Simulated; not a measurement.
## CsGeBr3: rattling a relaxed structure

The cell was relaxed from a distorted copy of a database structure.

These are results of an electronic-structure code, DFT PBE, scalar-relativistic, plane waves, PAW, not measurements. Plane waves to 420 eV, a k mesh through Γ of 6×6×6 on the computed 5-atom cell and Gaussian smearing (0.02 eV); no spin polarisation.

The cell below (5 atoms, space group Pm-3m (No. 221)) is relaxed within its symmetry.

```
Cs Ge Br
1.0
     5.60943    0.00000    0.00000
     0.00000    5.60943    0.00000
     0.00000    0.00000    5.60943
Cs Ge Br
1 1 3
Direct
  0.00000 0.00000 0.00000
  0.50000 0.50000 0.50000
  0.00000 0.50000 0.50000
  0.50000 0.00000 0.50000
  0.50000 0.50000 0.00000
```

For the test a repeat of it with 10 atoms (edges 5.61, 5.61, 11.22 Å) was strained at random (σ = 1.5 % a component), the atoms were moved at random (σ = 0.10 Å), and all was relaxed again on a coarse 4×4×2 mesh (in the run’s order of axes) with 0.10 eV smearing, with no symmetry imposed.

Question: Is the structure stable against such a distortion?

Answer: It doesn't return. The energy falls by 25 meV/atom on that mesh, the volume changes by 10.1 %, and the end has space group R3m (No. 160) at a loose tolerance. Relaxed again on a 6×6×6 mesh with 0.02 eV smearing, the new structure lies 18 meV/atom below the first (mesh in the axes of the run's cell; the cell below is made exact in the group named). Space group R3m (No. 160), trigonal, a = 8.026 Å, c = 10.304 Å. Cs has 12 Br at 4.02–4.24 Å; Ge has 3 Br at 2.57 Å and 3 Br at 3.22 Å; around Br lie 1 Ge at 2.57 Å, 1 Ge at 3.22 Å, 2 Br at 3.83 Å, 4 Cs at 4.02–4.24 Å and 6 Br at 4.15–4.20 Å.

Space group R3m:H (No. 160). a = 8.026 Å, b = 8.026 Å, c = 10.304 Å, α = 90.00°, β = 90.00°, γ = 120.00°
| atom | site | symmetry | x | y | z |
| --- | --- | --- | --- | --- | --- |
| Cs | 3a | 3m | 0.3333 | 0.6667 | 0.6733 |
| Ge | 3a | 3m | 0.3333 | 0.6667 | 0.1945 |
| Br | 9b | .m | 0.6513 | 0.8256 | 0.3219 |

Wall-clock times, where recorded: PBE single point (10 atoms), 37 s; PBE cell relaxation (3 runs, 5 to 10 atoms), 57 s to 7.9 min each. They ran on one thread of Intel Xeon at 2.5 GHz (Skylake/Cascade Lake). Launch command: `dft run input.yaml --threads 1 --pin off --max-ram 2560MiB --backend cpu --events-out ev --progress --plain --runs-dir out`. The times give a sense of scale, and aren't a controlled comparison. The hosts were shared, and the program was a development build.
